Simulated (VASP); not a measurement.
# NaI: gap renormalisation by electron-phonon coupling

NaI, Fm-3m (no. 225), 2 atoms in the cell. PBEsol, electron-phonon self-energy by perturbation theory (Fan-Migdal and Debye-Waller); PAW potentials I, Na_pv (PBE set).

Dense mesh (KPOINTS_ELPH): 11 × 11 × 11; Supercell: 3 × 3 × 3.

## Input

INCAR.step1:
```
  ALGO = Normal
  EDIFF = 1E-8
  EDIFFG = -0.001
  EFERMI = MIDGAP
  ENCUT = 340
  GGA = PS
  IBRION = 2
  ISIF = 3
  ISMEAR = 0
  LASPH = True
  LCHARG = False
  LREAL = False
  LWAVE = False
  NELM = 100
  NSW = 60
  PREC = Accurate
  SIGMA = 0.01
```

INCAR.step2, as INCAR.step1 but for:
```
- EDIFFG = -0.001
- IBRION = 2
- ISIF = 3
- NSW = 60
+ LEPSILON = True
```

INCAR.step3:
```
  ALGO = Normal
  EDIFF = 1E-7
  EFERMI = MIDGAP
  ELPH_POT_GENERATE = True
  ELPH_POT_LATTICE = 0.0000000000 3.1987746316 3.1987746316 3.1987746316 0.0000000000 3.1987746316 3.1987746316 3.1987746316 0.0000000000
  ENCUT = 340
  GGA = PS
  IBRION = 6
  ISMEAR = 0
  KPAR = 2
  LASPH = True
  LCHARG = False
  LREAL = False
  LWAVE = False
  NELM = 100
  NFREE = 2
  NSW = 1
  PHON_BORN_CHARGES = -1.18103 0.00000 0.00000 0.00000 -1.18103 0.00000 0.00000 0.00000 -1.18103 1.18103 0.00000 0.00000 0.00000 1.18103 0.00000 0.00000 0.00000 1.18103
  PHON_DIELECTRIC = 3.48044 0.00000 0.00000 0.00000 3.48044 0.00000 0.00000 0.00000 3.48044
  POTIM = 0.015
  PREC = Accurate
  SIGMA = 0.01
```

INCAR.step4:
```
  ALGO = Normal
  EDIFF = 1E-8
  EFERMI = MIDGAP
  ELPH_IGNORE_IMAG_PHONONS = True
  ELPH_MODE = RENORM
  ELPH_NBANDS = -2
  ELPH_SELFEN_DELTA = 0.01
  ELPH_SELFEN_TEMPS = 0 100 200 300 400 500 600
  ENCUT = 340
  ENCUTLR = 80
  GGA = PS
  ISMEAR = 0
  KPAR = 8
  KPOINTS_OPT_MODE = 2
  LASPH = True
  LCHARG = False
  LREAL = False
  LWAVE = False
  NELM = 100
  PREC = Accurate
  SIGMA = 0.01
```

KPOINTS.step1:
```
k-points
0
Gamma
  8 8 8
```

KPOINTS.step2:
```
k-points
0
Gamma
  9 9 9
```

KPOINTS.step3:
```
Automatic mesh
0
Gamma
  2 2 2
  0 0 0
```

KPOINTS.step4:
```
Automatic mesh
0
Gamma
  7 7 7
  0 0 0
```

KPOINTS_ELPH:
```
Automatic mesh
0
Gamma
  11 11 11
  0 0 0
```

POSCAR.step1:
```
NaI
1.0
    0.0000000000      3.2364000000      3.2364000000
    3.2364000000      0.0000000000      3.2364000000
    3.2364000000      3.2364000000      0.0000000000
I Na
1 1
Direct
    0.5000000000      0.5000000000      0.5000000000
    0.0000000000      0.0000000000      0.0000000000
```

POSCAR.step2:
```
I  Na
 1.0000000000000000
     0.0000000000000000    3.1987746316006644    3.1987746316006644
     3.1987746316006644   -0.0000000000000000    3.1987746316006644
     3.1987746316006644    3.1987746316006644   -0.0000000000000000
 I   Na
   1   1
Direct
  0.5000000000000000  0.5000000000000000  0.5000000000000000
  1.0000000000000000  0.0000000000000000  1.0000000000000000
```

POSCAR.step3:
```
I  Na
 1.0000000000000000
     0.0000000000000000    9.5963238948019942    9.5963238948019942
     9.5963238948019942    0.0000000000000000    9.5963238948019942
     9.5963238948019942    9.5963238948019942    0.0000000000000000
 I   Na
  27  27
Direct
  0.1666666666666667  0.1666666666666667  0.1666666666666667
  0.1666666666666666  0.1666666666666666  0.4999999999999999
  0.1666666666666666  0.1666666666666666  0.8333333333333334
  0.1666666666666666  0.4999999999999998  0.1666666666666667
  0.1666666666666665  0.4999999999999998  0.5000000000000000
  0.1666666666666666  0.4999999999999996  0.8333333333333334
  0.1666666666666667  0.8333333333333334  0.1666666666666666
  0.1666666666666666  0.8333333333333330  0.4999999999999999
  0.1666666666666670  0.8333333333333334  0.8333333333333330
  0.4999999999999998  0.1666666666666666  0.1666666666666667
  0.4999999999999998  0.1666666666666665  0.5000000000000000
  0.4999999999999996  0.1666666666666666  0.8333333333333334
  0.4999999999999999  0.4999999999999999  0.1666666666666666
  0.4999999999999999  0.4999999999999999  0.4999999999999999
  0.5000000000000002  0.5000000000000002  0.8333333333333330
  0.4999999999999998  0.8333333333333333  0.1666666666666667
  0.4999999999999999  0.8333333333333330  0.4999999999999999
  0.5000000000000002  0.8333333333333334  0.8333333333333330
  0.8333333333333334  0.1666666666666667  0.1666666666666666
  0.8333333333333330  0.1666666666666665  0.5000000000000000
  0.8333333333333334  0.1666666666666670  0.8333333333333330
  0.8333333333333334  0.4999999999999999  0.1666666666666666
  0.8333333333333330  0.4999999999999999  0.4999999999999999
  0.8333333333333334  0.5000000000000002  0.8333333333333330
  0.8333333333333330  0.8333333333333330  0.1666666666666669
  0.8333333333333330  0.8333333333333330  0.4999999999999999
  0.8333333333333334  0.8333333333333334  0.8333333333333330
  0.3333333333333333  0.0000000000000000  0.3333333333333333
  0.3333333333333334  0.0000000000000000  0.6666666666666666
  0.3333333333333332  0.0000000000000000  0.0000000000000000
  0.3333333333333333  0.3333333333333333  0.3333333333333333
  0.3333333333333334  0.3333333333333334  0.6666666666666666
  0.3333333333333332  0.3333333333333332  0.0000000000000000
  0.3333333333333333  0.6666666666666666  0.3333333333333333
  0.3333333333333334  0.6666666666666666  0.6666666666666666
  0.3333333333333334  0.6666666666666666 -0.0000000000000002
  0.6666666666666666  0.0000000000000000  0.3333333333333333
  0.6666666666666666  0.0000000000000000  0.6666666666666666
  0.6666666666666666 -0.0000000000000000  0.0000000000000001
  0.6666666666666666  0.3333333333333333  0.3333333333333333
  0.6666666666666666  0.3333333333333334  0.6666666666666666
  0.6666666666666666  0.3333333333333334 -0.0000000000000002
  0.6666666666666666  0.6666666666666666  0.3333333333333334
  0.6666666666666666  0.6666666666666666  0.6666666666666666
  0.6666666666666667  0.6666666666666666 -0.0000000000000003
  0.0000000000000000  0.0000000000000001  0.3333333333333332
  0.0000000000000001  0.0000000000000000  0.6666666666666666
  0.0000000000000001 -0.0000000000000000  0.0000000000000001
 -0.0000000000000001  0.3333333333333333  0.3333333333333333
  0.0000000000000001  0.3333333333333334  0.6666666666666666
  0.0000000000000001  0.3333333333333332  0.0000000000000001
 -0.0000000000000001  0.6666666666666666  0.3333333333333333
  0.0000000000000001  0.6666666666666666  0.6666666666666666
  0.0000000000000003  0.6666666666666666 -0.0000000000000002
```

Commands (each step's output is kept before the next begins):
```
cat potpaw_PBE.64/I/POTCAR potpaw_PBE.64/Na_pv/POTCAR > POTCAR
cp INCAR.step1 INCAR
cp KPOINTS.step1 KPOINTS
cp POSCAR.step1 POSCAR
mpirun -np 8 vasp_std > vasp.out
cp CONTCAR POSCAR
cp INCAR.step2 INCAR
cp KPOINTS.step2 KPOINTS
cp POSCAR.step2 POSCAR
mpirun -np 8 vasp_std > vasp.out
cp INCAR.step3 INCAR
cp KPOINTS.step3 KPOINTS
cp POSCAR.step3 POSCAR
mpirun -np 8 vasp_std > vasp.out
cp CONTCAR_ELPH POSCAR
cp INCAR.step4 INCAR
cp KPOINTS.step4 KPOINTS
mpirun -np 8 vasp_std > vasp.out
```

## Result

- Zero-point change of the fundamental gap (meV): -76.5
- Zero-point change of the direct gap (meV): -76.5
- Change of the fundamental gap at 300 K (meV): -315.7
- Gap without the coupling (eV): 3.596

Change of the gap by electron-phonon coupling:

| T (K) | fundamental (meV) | direct (meV) |
|---|---|---|
| 0 | -76.5 | -76.5 |
| 100 | -121.3 | -121.3 |
| 200 | -213.8 | -213.8 |
| 300 | -315.7 | -315.7 |
| 400 | -420.2 | -420.2 |
| 500 | -525.8 | -525.8 |
| 600 | -632.0 | -632.0 |

Limits: Runs without spin-orbit coupling miss its shifts and splittings of the bands, which are large with heavy elements; in a polar crystal the result changes slowly with the q mesh; points of the mesh where the interpolated phonons come out imaginary (near Gamma, with a small supercell) are skipped; the supercell of the potential isn't shown to be converged; the gap is that between points of the mesh, which can miss the true band edges.

VASP 6.6.1 took 3262 s on 8 cores (AMD EPYC 7R43 (Zen 3)), a shared host.
